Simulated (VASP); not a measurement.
Crystal: SnS2.

```
Sn S
1.0
     0.00000    3.04871    3.04871
     3.04871    0.00000    3.04871
     3.04871    3.04871    0.00000
Sn S
1 2
Cartesian
  0.0000 0.0000 0.0000
  1.5244 1.5244 1.5244
  4.5731 4.5731 4.5731
```

The cell was built by a generator and needn't be a form met in nature.

- Program: VASP 6.6.1
- Task: relaxation of cell and atoms
- Functional: PBE
- Potentials or basis: VASP PAW PBE potentials, release 64 (Sn_d, S)
- Cutoff: 600 eV
- k mesh: 6 × 6 × 6
- Occupations: fermi-dirac, width 0.02 eV
- Spin: no spin polarisation

At the start: pressure 18.0 GPa; volume 18.89 Å³/atom.

Problem. How do energy, volume and symmetry change on relaxing?

Solution. Over 5 steps the energy falls by 182.5 meV/atom and the volume is 22.84 Å³/atom (+20.9 %); space group Fm-3m (No. 225, to 0.05 Å).

The path:
```csv
step,energy change (eV),largest force (eV/Å),pressure (GPa),volume (Å³)
1,0.0000,0.0000,17.98,56.67
2,-0.4209,0.0000,-4.94,75.90
3,-0.5475,0.0000,0.17,68.31
4,-0.5476,0.0000,-0.04,68.56
5,-0.5476,0.0000,-0.01,68.51
```

Final structure:
```
Sn S
1.0
     0.00000    3.24772    3.24772
     3.24772    0.00000    3.24772
     3.24772    3.24772    0.00000
Sn S
1 2
Direct
  0.00000 0.00000 0.00000
  0.25000 0.25000 0.25000
  0.75000 0.75000 0.75000
```

Caveat: the volume moved by over 15 % at a fixed basis, so the end points are rough.

The PBE cell relaxation behind this (3 atoms in its input) needed 54 s (wall time) on one MPI rank of Intel Xeon 6975P-C (Granite Rapids). Launch command: `mpirun -np 1 vasp_std > vasp.out`. The host was shared with other jobs, which can slow a run.
